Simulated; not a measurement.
Crystal: AlCu.

```
Al Cu
1.0
     0.00000    2.25677    2.25677
     2.25677    0.00000    2.25677
     2.25677    2.25677    0.00000
Al Cu
1 1
Direct
  0.75000 0.75000 0.75000
  0.00000 0.00000 0.00000
```

The cell was built by a generator and needn't be a form met in nature.

```yaml
Program: an electronic-structure code
Task: relaxation of cell and atoms
Functional: HF
Potentials_or_basis: built-in PAW
Cutoff: "420 eV (not typed: the program's choice for these potentials)"
k_mesh: 5 × 5 × 5
Occupations: fermi-dirac, width 0.05 eV
Spin: no spin polarisation
```

At the start: volume 11.49 Å³/atom.

Question: Where does the relaxation end?

Answer: It ends after 16 steps and the volume is 26.29 Å³/atom (+128.7 %); space group F-43m (No. 216, to 0.05 Å).

The path:
| step | energy change (eV) | largest force (eV/Å) | volume (Å³) |
| --- | --- | --- | --- |
| 1 | 0.0000 | 0.0000 | 22.99 |
| 2 | -2.0653 | 0.0000 | 26.52 |
| 3 | -3.4172 | 0.0000 | 30.39 |
| 4 | -4.2568 | 0.0000 | 34.73 |
| 5 | -4.6109 | 0.0000 | 39.35 |
| 6 | -4.6200 | 0.0000 | 40.55 |
| 7 | -4.6208 | 0.0000 | 40.38 |
| 8 | -4.8727 | 0.0000 | 40.38 |
| 9 | -4.9901 | 0.0000 | 42.92 |
| 10 | -5.0952 | 0.0000 | 48.18 |
| 11 | -5.1978 | 0.0000 | 50.35 |
| 12 | -5.1838 | 0.0000 | 56.23 |
| 13 | -5.2018 | 0.0000 | 53.35 |
| 14 | -5.2321 | 0.0000 | 53.35 |
| 15 | -5.2354 | 0.0000 | 52.57 |
| 16 | -5.2327 | 0.0000 | 52.57 |

Final structure:
```
Al Cu
1.0
     0.00000    2.97333    2.97333
     2.97333    0.00000    2.97333
     2.97333    2.97333    0.00000
Al Cu
1 1
Direct
  0.75000 0.75000 0.75000
  0.00000 0.00000 0.00000
```

Caveat: the k mesh is coarse (spacing up to 0.48 Å⁻¹), so the values aren't converged, least of all with exact exchange; the volume moved by over 15 %; the plane-wave basis is chosen anew once the cell has moved, so the energies of steps on either side of that aren't comparable; the pressure holds a Pulay correction of +0.5 GPa for the finite cutoff; the PAW data sets come from PBE, with cores solved anew for the run's functional, which leaves a small shift of forces and pressure.

Timing: a run of the HF cell relaxation behind this (2 atoms in its input) took 4 min of wall time on 2 threads of Arm Neoverse V1, with a peak memory of 1.1 GiB. Launch command: `dft run input.yaml --threads 2 --pin off --max-ram 5632MiB --backend cpu --events-out ev --progress --plain --runs-dir out`. The host was shared, and the program was a development build.
